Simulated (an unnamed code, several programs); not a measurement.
LaP, CsCl type, relaxed with r2SCAN in the unnamed code (plane waves, PAW): the symmetry is Pm-3m (No. 221, cubic); a = 3.650 Å in the conventional setting, 24.31 Å³ an atom. La is surrounded by 8 P at 3.16 Å; P is surrounded by 8 La at 3.16 Å. The cell was then scaled with its shape and fractional coordinates held. The cell comes from a prototype generator: it can be a known phase or a hypothetical one. Spin polarisation is off.

```tsv
V (Å³/atom)	E (meV/atom)
22.848	23.77
24.307	0.00
25.036	5.13
25.765	19.53
```

Question: Pass a cubic E = c₀ + c₁u + c₂u² + c₃u³, with u = V − 24.489 Å³, through these points.

Answer: c₀ = 0.33, c₁ = +3.610, c₂ = 9.813, c₃ = -0.6653 (meV and Å³).

Question: Where is the minimum, and what bulk modulus follows?

Answer: dE/du = 0 at u = -0.181, so V₀ = 24.31 Å³. B = V₀ d²E/dV² = 24.31 × (2c₂ + 6c₃u) = 24.31 × 20.348 = 495 meV/Å³, and 1 meV/Å³ is 0.16022 GPa: 79 GPa. A third-order Birch-Murnaghan fit to all five points gives 24.31 Å³ and 79 GPa.

Question: Predict the energy and the pressure at the withheld volume, 23.578 Å³.

Answer: With u = -0.911: E ≈ 5.69 meV and P = −dE/dV ≈ +2.55 GPa. The run gives 5.64 meV and, from its stress, +2.54 GPa.

Timing: 5 of the runs behind this (r2SCAN single point; inputs of 2 atoms) took 1.5 to 1.6 s of wall time each (median 1.5 s), on 2 threads of Arm Neoverse V2. Launch command: `dft run input.yaml --threads 2 --pin off --max-ram 2764MiB --backend cpu --events-out ev --progress --plain --runs-dir out`. The hosts were shared, and the unnamed code was a development build.
